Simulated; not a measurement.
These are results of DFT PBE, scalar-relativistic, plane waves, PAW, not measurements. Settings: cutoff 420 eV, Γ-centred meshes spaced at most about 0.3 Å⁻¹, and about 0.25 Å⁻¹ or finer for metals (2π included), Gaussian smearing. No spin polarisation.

All energies are static (0 K, no zero-point motion).

**Question.** Which of these relaxed structures of NaBe2 is the lowest in energy?
A.

```cif
data_structure
_symmetry_space_group_name_H-M 'P-3m1'
_symmetry_Int_Tables_number 164
_cell_length_a 2.5416
_cell_length_b 2.5416
_cell_length_c 6.8904
_cell_angle_alpha 90.000
_cell_angle_beta 90.000
_cell_angle_gamma 120.000
_cell_volume 38.55
loop_
_atom_site_label
_atom_site_type_symbol
_atom_site_symmetry_multiplicity
_atom_site_Wyckoff_symbol
_atom_site_fract_x
_atom_site_fract_y
_atom_site_fract_z
_atom_site_occupancy
Na1 Na 1 a 0.00000 0.00000 0.00000 1
Be1 Be 2 d 0.33333 0.66667 0.37587 1
```

B.

```cif
data_structure
_symmetry_space_group_name_H-M 'Fd-3m:1'
_symmetry_Int_Tables_number 227
_cell_length_a 6.8826
_cell_length_b 6.8826
_cell_length_c 6.8826
_cell_angle_alpha 90.000
_cell_angle_beta 90.000
_cell_angle_gamma 90.000
_cell_volume 326.03
loop_
_atom_site_label
_atom_site_type_symbol
_atom_site_symmetry_multiplicity
_atom_site_Wyckoff_symbol
_atom_site_fract_x
_atom_site_fract_y
_atom_site_fract_z
_atom_site_occupancy
Na1 Na 8 b 0.00000 0.00000 0.50000 1
Be1 Be 16 c 0.12500 0.12500 0.12500 1
```

**Answer.** B. The other, A, lies 94 meV/atom higher. Forms: B cubic Laves (C15) type, Fd-3m; A P-3m1. Counting all near atoms (those within 1.25 times the shortest distance at each site; a plus sign parts nearer from farther groups): B has Na 16, Be 6+6; A has Na 6+6, Be 3+6. Both come from invented guesses. The lowest form computed isn't among them: it has space group Cmcm (No. 63), 14.4 Å³/atom and lies 296 meV/atom below the best shown. Even the lowest of the cells shown lies +0.58 eV/atom against the elements.

Cells relaxed within their symmetry can be saddle points. Some structure types and database cells were kept out of the candidates from the start, so a known form may be missing.
